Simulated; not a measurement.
Structure optimisation: nickel, simple cubic

Level of theory: DFT, RPBE, plane waves (420 eV) with PAW, scalar-relativistic. The PAW files were generated under PBE, with cores re-solved for the functional.

k-point mesh 14×14×14, Fermi-Dirac smearing 0.05 eV, starting moments 0.80 μB. Cell and atoms relax.

Starting structure:

```yaml
crystal:
  lattice:
    - [2.27759, 0.00000, 0.00000]
    - [0.00000, 2.27759, 0.00000]
    - [0.00000, 0.00000, 2.27759]
  atoms:
    - { symbol: Ni, position: [0.00000, 0.00000, 0.00000] }
```

Q: The pressure at the start is 16.1 GPa. By how much does the volume change?

A: From 11.81 to 13.06 Å³ per atom, 10.6 %. The final cell has a = 2.355 Å.

Q: How much energy does the relaxation gain?

A: 56.1 meV per atom.

Q: Which magnetic state does it end in?

A: ferromagnetic, net 0.58 μB per atom; moments 0.60 μB.

The RPBE relaxation behind this took 14 s on 2 threads (processor not recorded). The program was a development build.
